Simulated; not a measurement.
**Equation of state of potassium, fcc**

Method: DFT, BLYP, plane waves (420 eV) with PAW, scalar-relativistic. The PAW files were generated under PBE, with cores re-solved for the functional.

The cell is scaled uniformly from the relaxed one, with fractional coordinates and shape fixed. Energies are extrapolated to zero smearing, pressures are those at the given smearing. Magnetic state: spin not included.

```csv
V (Å³/atom),E − E₀ (meV/atom),P (GPa)
66.820,13.0,0.52
69.857,5.3,0.32
72.895,1.2,0.15
75.932,0.0,0.01
78.969,1.2,-0.10
82.006,4.3,-0.19
85.044,9.0,-0.27
```

(1) Fit a third-order Birch-Murnaghan equation.

Results:

(1) V₀ = 75.86 Å³/atom, B₀ = 3.1 GPa, B₀′ = 4.0.

Run times: 7 timed runs behind this (BLYP equation of state) needed 0.79 to 1.2 s of wall time each (median 1.1 s), on 2 threads (processor not recorded). The program was a development build.
